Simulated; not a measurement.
# N started on a F site in rocksalt LiF, 64 atoms, charge −1

All numbers come from an electronic-structure code (PAW, plane waves, no spin–orbit coupling) at the single k point (¼, ¼, ¼) without its symmetry partners. The atoms were relaxed with PBEsol in a fixed cell; other functionals are single points on those atoms unless said otherwise. The valence top and gap of the host come from its small cell on a dense mesh, with the band extrema sought between the mesh points, lined up by the mean potential, PBEsol gap 9.05 eV, HSE06 gap 11.54 eV. The charge correction uses an assumed dielectric constant of 9.0.

Cell: a = 8.015 Å, b = 8.015 Å, c = 8.015 Å, α = 90.00°, β = 90.00°, γ = 90.00°.

Nearest atoms after relaxation, from the placed atom (for vacancies from the middle of the vacant sites): Li at 1.94 Å, Li at 1.94 Å, Li at 1.94 Å, Li at 1.94 Å, Li at 1.94 Å, Li at 1.94 Å, F at 2.88 Å, F at 2.88 Å.

Chemical potentials μ are those of reference phases of the elements at zero temperature by the same functional (the usual solids, diamond for C, grey Sn, and the molecules H2, N2, O2, F2, Cl2, Br2 and S8).

| functional | E(defect) − E(host) − Σ nμ + q·E_VBM (eV) | monopole (eV) | alignment (eV) | formation energy at E_F = VBM (eV) | moment (μB) | wall time, shared host |
| --- | --- | --- | --- | --- | --- | --- |
| PBEsol | 13.23 | 0.28 | 0.09 | 13.60 | 1.0 | 69 s on 7 threads of Neoverse-V2 (relaxation) |
| HSE06 | 14.95 | 0.28 | 0.09 | 15.32 | 1.0 | 3.9 min on 7 threads of Neoverse-V2 |

(1) How does the monopole term follow by hand for this cubic cell?

HSE06 one-electron levels near the gap (the ten most localised at most), from the host's valence top, not corrected for the charge's images:

```
level (eV)  spin  filling  atoms sharing it  element of the atom with most weight
      3.55    up     1.00               1.9                                     N
      4.81    up     1.00               2.0                                     N
      4.82    up     1.00               2.0                                     N
      5.28  down     1.00               2.1                                     N
      5.29  down     1.00               2.1                                     N
      8.31  down     0.00               2.4                                     N
```

PBEsol tends to spread a hole over several anions where a hybrid would trap it on one, and single points on PBEsol atoms lack that distortion.

All elements are taken at their own reference at once; growth conditions shift these energies, within the limits that competing phases set.

One k point and a cell of this size can leave errors of several tenths of an eV in such numbers.

Results:

(1) q²·α·e²/(4πε₀)/(2εL) with the Madelung constant α = 2.837 and e²/4πε₀ = 14.40 eV·Å: 1 × 2.837 × 14.40 / (2 × 9.0 × 8.015) = 0.28 eV.
